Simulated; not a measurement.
This is a single-point calculation with the program on PbHfO3 built on the cubic perovskite prototype; the level of theory is Hartree-Fock. The cell was relaxed beforehand with r2SCAN.

```yaml
crystal:
  lattice:
    - [4.1319958926, 0.0, 0.0]
    - [0.0, 4.1319958926, 0.0]
    - [0.0, 0.0, 4.1319958926]
  atoms:
    - { symbol: Pb, position: [0.0, 0.0, 0.0] }
    - { symbol: Hf, position: [0.5, 0.5, 0.5] }
    - { symbol: O, position: [0.5, 0.5, 0.0] }
    - { symbol: O, position: [0.5, 0.0, 0.5] }
    - { symbol: O, position: [0.0, 0.5, 0.5] }
kpoints:
  mp_grid: { grid: [4, 4, 4] }
  band_path:
    path:
      - [0.0, 0.0, 0.0]
      - [0.0, 0.5, 0.0]
      - [0.5, 0.5, 0.0]
      - [0.5, 0.5, 0.5]
      - [0.0, 0.0, 0.5]
    npoints: 1
hamiltonian:
  xc: hf
scf:
  occupations: { method: fixed }
  n_extra_bands: 5
output:
  forces: true
  stress: true
  eigenvalues: true
```

Some lines of the output have been replaced by numbered gaps.
```
scf.n_extra_bands = 5 over 29 filled bands (N_el = 58.0): the run solves 34 bands
Functional definition: HF
Crystal: 5 atoms, lattice volume = 70.547 Å³
Basis set: ecut = 420 eV, 1357 PW (Γ)
[1]
hybrid outer 1: dexx = +1.955e0 eV, tail = 1.99e-1 eV
hybrid outer 2: dexx = +2.715e-3 eV, tail = 7.65e-4 eV, Δε = 1.61e-1 eV
hybrid outer 3: dexx = +5.360e-5 eV, tail = 1.53e-5 eV, Δε = 9.42e-3 eV
hybrid outer 4: dexx = +6.368e-7 eV, tail = 8.59e-8 eV, Δε = 1.45e-3 eV
hybrid outer 5: dexx = +1.132e-8 eV, tail = 1.04e-8 eV, Δε = 1.25e-4 eV, ΔF = 3.79e-29 eV/Å
Free energy (F): -29052.740296 eV
[2]
--- Forces (eV/Å), atoms counted from 1 ---
  atom   1  Pb      0.00000      0.00000      0.00000
  atom   2  Hf      0.00000      0.00000      0.00000
  atom   3  O       0.00000      0.00000      0.00000
  atom   4  O       0.00000      0.00000      0.00000
  atom   5  O       0.00000      0.00000      0.00000
--- Stress (GPa, compression-positive) ---
        5.401241       0.000000       0.000000
        0.000000       5.401241       0.000000
        0.000000       0.000000       5.401241
  P = ⅓ Tr σ = 5.4012 GPa (54.012 kbar)
--- Band table (eV; the first three rows and the last of 10) ---
[3]
```

The rows of the band table are 0: (0, 0, 0) = Γ, 1: (0, 0, 1/4), 2: (0, 0, -1/2) = X, 9: (-1/2, -1/2, -1/2) = R.

Q: Give the withheld lines. They hold the Fermi energy and the band table, the symmetry found.

A:
```
[1]
Symmetry: 48 space group operations
Space group: Pm-3m (ITA 221)
[2]
Fermi energy:    8.084128 eV
[3]
  k-point 0: bands = […, 5.6076, 5.6076, 5.6076, 6.1442, 6.1442, 6.1442, 21.4076, 21.4076, 21.4076, 23.5329, …]
  k-point 1: bands = […, 5.1660, 5.1660, 5.4639, 6.0937, 6.0937, 6.5034, 20.4578, 21.4654, 22.0486, 22.0486, …]
  k-point 2: bands = […, 4.5401, 4.5401, 5.3252, 6.1433, 6.1433, 8.0841, 18.2237, 21.5249, 21.8236, 21.8236, …]
  k-point 9: bands = […, 1.7856, 1.7856, 2.4604, 6.9095, 6.9095, 6.9095, 22.5852, 22.5852, 22.5852, 26.5998, …]
```
The trailing digits, and the zero of the energies, depend on the potentials and thresholds.

The Hartree-Fock gap is direct at X: 10.14 eV. At this geometry Hartree-Fock finds +5.4 GPa, compression counted positive: its own equilibrium volume is larger. The stress of a hybrid is loosely converged here.

Command: `dft run input.yaml --threads 4 --pin off --max-ram 7372MiB --backend cpu --events-out ev --progress --plain --runs-dir out`. It took 23 s on 4 threads of Intel(R) Xeon(R) 6975P-C (Granite Rapids), with other jobs on the host, load about 0.3 per core; peak host memory 1.4 GiB.

All values are calculated for a non-magnetic cell, which may be hypothetical.

No spin-orbit coupling is included; it can move band edges with weight on the heavy atoms by tenths of an eV.

The meshes of the hybrids are coarse, so their gaps aren't converged to the digits shown.
